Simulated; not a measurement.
**Energy ranking of Si5PdW2 structures**

Method: DFT PBE, scalar-relativistic, plane waves, PAW. Settings: cutoff 420 eV, Γ-centred meshes spaced at most about 0.3 Å⁻¹, and about 0.25 Å⁻¹ or finer for metals (2π included), Gaussian smearing. No spin polarisation.

The zero of energy is the elements' standard structures at the same level; no fitted shifts are applied.

These are static total energies at zero pressure. The comparison covers the computed candidates alone. Spin–orbit coupling, which can matter for W, is left out.

Invented guesses were relaxed alike, and ends that match in structure were merged. ΔE counts from the first row. Coordination counts Si atoms around Pd and W (those within 1.25 times the shortest such distance or 1.15 times the sum of covalent radii; a plus sign parts nearer from farther groups). The ends were matched against large subsets of the Crystallography Open Database and the Materials Project, so a missing match doesn't prove that a structure is unreported.

```tsv
#	reached from	type and space group	atoms	Å³/atom	coordination	ΔE (meV/atom)	gap on mesh (eV)	in databases
1	a cell proposed by chemical analogy	P4/mmm (No. 123)	8	14.1	Pd 10, W 9	0	0.00	no match
2	a cell proposed by chemical analogy	P4/mmm (No. 123)	8	14.1	Pd 8, W 9	87	0.00	no match
3	a cell proposed by chemical analogy, changed on relaxing	Cmmm (No. 65)	8	14.4	Pd 8, W 8+2	168	0.00	no match
```

The lowest: Space group P4/mmm (No. 123), tetragonal, a = 3.246 Å, c = 10.692 Å. Around Si on a site of symmetry 4mm lie 1 W at 2.52 Å, 5 Si at 2.62–2.67 Å, 4 Pd at 2.64 Å and 4 Si at 3.25 Å; around Si on a second site of symmetry 4mm lie 4 W at 2.57 Å, 5 Si at 2.67 Å, 1 Pd at 2.68 Å and 4 Si at 3.25 Å; around Si on a site of symmetry 4/mmm lie 2 Si at 2.67 Å, 8 W at 2.75 Å and 4 Si at 3.25 Å; Pd has 10 Si at 2.64–2.68 Å and 4 Pd at 3.25 Å; around W lie 5 Si at 2.52–2.57 Å, 4 Si at 2.75 Å, 1 W at 3.03 Å and 4 W at 3.25 Å. Its energy over the elements is −0.12 eV/atom. It lies below the elements, which doesn't yet make it stable against other compounds or structures. An observed structure of this formula, if there is one, may be missing.

```
Si Pd W
1.0
     3.24583    0.00000    0.00000
     0.00000    3.24583    0.00000
     0.00000    0.00000   10.69190
Si Pd W
5 1 2
Direct
  0.50000 0.50000 0.87758
  0.00000 0.00000 0.74951
  0.50000 0.50000 0.12242
  0.00000 0.00000 0.25049
  0.00000 0.00000 0.50000
  0.00000 0.00000 0.00000
  0.50000 0.50000 0.64180
  0.50000 0.50000 0.35820
```

The second: Space group P4/mmm (No. 123), tetragonal, a = 3.239 Å, c = 10.781 Å. Around Si on a site of symmetry 4mm lie 1 Si at 2.66 Å, 4 Pd at 2.71 Å, 4 W at 2.72 Å, 1 Si at 2.89 Å and 4 Si at 3.24 Å; Si on a second site of symmetry 4mm has 6 Si at 2.58–2.66 Å, 4 W at 2.58 Å and 4 Si at 3.24 Å; Pd has 8 Si at 2.71 Å, 2 W at 2.90 Å and 4 Pd at 3.24 Å; W is surrounded by 9 Si at 2.49–2.72 Å, 1 Pd at 2.90 Å and 4 W at 3.24 Å; 1 more site not described. Counting Si atoms around Pd and W, the first has Pd 10, W 9 and the second has Pd 8, W 9. Cells relaxed within their symmetry can be saddle points. Some types were kept out of the candidates beforehand, so the set may lack a known form.
